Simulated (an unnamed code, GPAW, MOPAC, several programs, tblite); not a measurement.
**GeSnFF (chair-type functionalised monolayer) from semi-empirical methods to plane-wave DFT**

GeSnFF as a chair-type functionalised monolayer, relaxed with r2SCAN in the unnamed code, was computed with several methods. The sheet's in-plane cell has a = 4.584 Å, b = 4.584 Å (γ = 120.0°), and its outermost atoms lie 4.24 Å apart along the normal. Ge is surrounded by 1 F at 1.76 Å and 3 Sn at 2.70 Å; Sn is surrounded by 1 F at 1.93 Å and 3 Ge at 2.70 Å; F is surrounded by 1 Ge at 1.76 Å; F is surrounded by 1 Sn at 1.93 Å. These are computed values for a spin-unpolarised cell that may be hypothetical; none is a measurement.

```
Ge Sn F
1.0
     4.58357    0.00000    0.00000
    -2.29179    3.96949    0.00000
     0.00000    0.00000   32.26547
Ge Sn F
1 1 2
Direct
  0.33333 0.66667 0.31844
  0.66667 0.33333 0.30119
  0.33333 0.66667 0.37288
  0.66667 0.33333 0.24146
```
Two periodic directions, a and b.

Gaps and times are for a single point on this cell. Times are rough, from shared hosts (Arm Neoverse V1), and each method has its own mesh and cell size. PM6 (MOPAC), PM7 (MOPAC), GFN1-xTB (tblite), GFN2-xTB (tblite) treat a cluster of cells at its zone centre, which samples few k points: where these miss a band edge, the gap comes out too large for that reason alone. Gaps from k meshes are read at a limited set of points (mesh, symmetry points, PBE's band edges), so each method's own least gap may be somewhat smaller. xTB and the PM methods were fitted mostly to molecules, and can miss a solid's gap by electronvolts. Minimal bases can be far off for gaps. d marks a direct gap, i an indirect one (no mark: not told apart), a dash a value that wasn't computed or didn't pass its checks.

| method | kind | gap (eV) | atoms computed | processor time |
| --- | --- | --- | --- | --- |
| GFN1-xTB (tblite) | tight binding | 0 | 36 | |
| PM7 (MOPAC) | semi-empirical | 6.29 | 36 | |
| GFN2-xTB (tblite) | tight binding | 0 | 36 | |
| PM6 (MOPAC) | semi-empirical | 4.84 | 36 | |
| light PBE (260 eV and a coarse mesh) | light plane-wave | 0 | 4 | 5.9 s |
| PBE/single zeta (GPAW) | small basis | 0 | 4 | |
| PBE | semilocal | 0 | 4 | 17 s |
| r2SCAN | semilocal | 0 | 4 | 45 s |

With PBE and r2SCAN the bands overlap or touch, or nearly. Semilocal functionals can close a real gap, so this doesn't show a metal; small gaps of other methods may in turn close between the points read or with spin-orbit coupling, and the solid may be a semimetal.

No spin-orbit coupling is included; it can move band edges with weight on the heavy atoms by tenths of an eV.
